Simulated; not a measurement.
5 guesses for CdTeSe3 and where they end

Method: DFT PBE, scalar-relativistic, plane waves, PAW. All cells share a 420 eV cutoff and Γ-centred k meshes spaced at most about 0.3 Å⁻¹ (about 0.25 or finer for metals, 2π included). No spin polarisation in the final relaxations.

Each guess was relaxed in cell and atoms at zero pressure, within the symmetry of its start. All energies are static (0 K, no zero-point motion). Coordination counts Se atoms around Cd and Te (those within 1.25 times the shortest such distance or 1.15 times the sum of covalent radii; a plus sign parts nearer from farther groups; the shortest distance is added where it is long for a bond).

| guess | made from | start group | V start (Å³/atom) | end group | V end (Å³/atom) | coordination at the end | gap on mesh (eV) | E over the lowest end (meV/atom) |
| --- | --- | --- | --- | --- | --- | --- | --- | --- |
| 1 | Ca3GeN type | Pm-3m | 30.3 | Pm-3m (cubic perovskite) | 30.8 | Cd 12 from 3.8 Å, Te 6 | 0 | 380 |
| 2 | BaCO3 type | R32 | 33.1 | ? | ? | ? | ? | ? |
| 3 | random cell | P4/mmm | 29.5 | P4/mmm | 31.9 | Cd 12 from 3.8 Å, Te 4 | 0 | 610 |
| 4 | PrBPt3 type | P4mm | 27.8 | P4mm | 36.9 | Cd 4, Te 1+4 | 0 | 0 |
| 5 | KZrO3 type | Pm-3m | 27.2 | Pm-3m (cubic perovskite) | 27.8 | Cd 6, Te 12 from 3.7 Å | 0 | 539 |

Guess 2 as it starts:

```cif
data_structure
_symmetry_space_group_name_H-M 'R32:H'
_symmetry_Int_Tables_number 155
_cell_length_a 6.6896
_cell_length_b 6.6896
_cell_length_c 12.8070
_cell_angle_alpha 90.000
_cell_angle_beta 90.000
_cell_angle_gamma 120.000
_cell_volume 496.34
loop_
_atom_site_label
_atom_site_type_symbol
_atom_site_symmetry_multiplicity
_atom_site_Wyckoff_symbol
_atom_site_fract_x
_atom_site_fract_y
_atom_site_fract_z
_atom_site_occupancy
Cd1 Cd 3 a 0.00000 0.00000 0.00000 1
Te1 Te 3 b 0.33333 0.66667 0.16667 1
Se1 Se 9 d 0.42744 0.33333 0.33333 1
```

Question: Predict the end of this guess and its energy over the lowest end.

Answer: It ends in space group R32 (No. 155), with a = 7.040 Å, c = 10.666 Å, 30.5 Å³/atom and no gap. It lies 37 meV/atom over the lowest end, above guess 4 and below guess 1. Counting Se atoms around Cd and Te, this end has Cd 3, Te 6 and the lowest (guess 4) has Cd 4, Te 1+4.

Space group R32:H (No. 155). a = 7.040 Å, b = 7.040 Å, c = 10.666 Å, α = 90.00°, β = 90.00°, γ = 120.00°
```tsv
atom	site	symmetry	x	y	z
Cd	3a	32	0.0000	0.0000	0.0000
Te	3b	32	0.3333	0.6667	0.1667
Se	9d	.2	0.2919	0.3333	0.3333
```

The zero of energy is the elements' standard structures at the same level; no fitted shifts are applied.

Question: Is the lowest end bound against the elements?

Answer: Too close to call: its formation energy is +0.02 eV/atom. The formation energy is too near zero to say whether this cell lies below the elements.

No dispersion correction is applied, so the spacing and binding between layers, chains or molecules are poorly described (P4mm), and this can change margins and order among such cells. These runs have no spin–orbit coupling, which can matter for Te. The zero gap of P4mm may come from the functional, which often closes small gaps. A magnetic state wasn't ruled out in cells without spin, among them P4/mmm. The reference forms of Se and Te are held partly by dispersion forces, which this level lacks. Cells relaxed within their symmetry can be saddle points. A lower structure may well exist outside this small set. Some types were kept out of the candidates beforehand, so the set may lack a known form.

Timing: 5 of the runs behind this (PBE cell relaxation; inputs of 5 atoms) took 48 s to 7.4 min of wall time each (median 1.7 min), on one thread of Arm Neoverse V1. Launch command: `dft run input.yaml --threads 1 --pin off --max-ram 2560MiB --backend cpu --events-out ev --progress --plain --runs-dir out`. The hosts were shared with other jobs. The program was a development build.
